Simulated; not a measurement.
The calculation used an electronic-structure code, DFT PBE, scalar-relativistic, plane waves, PAW. Cutoff 420 eV, Γ-centred 6×6×6 mesh (22-atom cell), Gaussian smearing of 0.10 eV, collinear spin.

Formation energies are uncorrected and count from the elements' standard states at the same level.

Task: Find a candidate trigonal metal that holds Tl and 3 more elements, with a formation energy near −1.26 eV/atom and about 17 Å³ per atom, in a cell of 22 atoms.

Result: Ba2Tl5V3O12, space group R-3m (No. 166). Ba on its first site is surrounded by 12 O at 3.23 Å and 6 V at 3.92 Å; around V lie 4 O at 1.82 Å, 2 Tl at 2.80 Å, 4 O at 3.90 Å, 2 Ba at 3.92 Å, 4 Tl at 3.92 Å and 4 O at 4.05 Å; Tl on a site of symmetry 2/m is surrounded by 4 O at 2.36 Å, 2 Tl at 2.98 Å, 2 Ba at 3.92 Å and 4 V at 3.92 Å; O is surrounded by 1 V at 1.82 Å, 1 Tl at 2.36 Å, 2 O at 2.58 Å, 1 O at 2.81 Å, 1 Tl at 2.84 Å, 1 O at 3.09 Å and 2 Ba at 3.22–3.23 Å; 2 more sites not described.

```
Ba V Tl O
1.0
     4.23698    2.44622    6.12840
    -4.23698    2.44622    6.12840
     0.00000   -4.89244    6.12840
Ba V Tl O
2 3 5 12
Direct
  0.50000 0.50000 0.50000
  0.00000 0.00000 0.00000
  0.50000 0.50000 0.00000
  0.00000 0.50000 0.50000
  0.50000 0.00000 0.50000
  0.00000 0.00000 0.50000
  0.50000 0.00000 0.00000
  0.00000 0.50000 0.00000
  0.74045 0.74045 0.74045
  0.25955 0.25955 0.25955
  0.71651 0.08089 0.41242
  0.41242 0.71651 0.08089
  0.08089 0.41242 0.71651
  0.58758 0.91911 0.28349
  0.91911 0.28349 0.58758
  0.28349 0.58758 0.91911
  0.28349 0.91911 0.58758
  0.58758 0.28349 0.91911
  0.91911 0.58758 0.28349
  0.41242 0.08089 0.71651
  0.08089 0.71651 0.41242
  0.71651 0.41242 0.08089
```

| Quantity | Value |
| --- | --- |
| Volume per atom | 17.32 Å³ |
| Density | 7.15 g/cm³ |
| Energy over the elements | −1.26 eV/atom |
| Gap on the 6×6×6 mesh of the 22-atom cell | 0 eV (a metal) |
| Net moment per atom | 0.05 μB |
| Moment by site | V 0.2 (×3) μB |

The cell was found from a structure generator's guess, not taken from experiment. The answer needn't be unique; the calculation gave this one.

These runs have no spin–orbit coupling, which can matter for Tl. In such compounds of V a zero gap at this level may well be an artefact, since no Hubbard U is applied. Another magnetic order may lie lower. A structure relaxed within its symmetry needn't be a true minimum. Site moments count only spheres around the atoms; the net moment includes the space between them.

Timing: 3 of the runs behind this (inputs of 22 atoms; 1 unconverged or failed) lasted 2 to 14 min of wall time each, on one thread of Intel Xeon Platinum 8559C (Emerald Rapids). Launch command: `dft run input.yaml --threads 1 --pin off --max-ram 2560MiB --backend cpu --events-out ev --progress --plain --runs-dir out`. The hosts were shared, and the program was a development build.
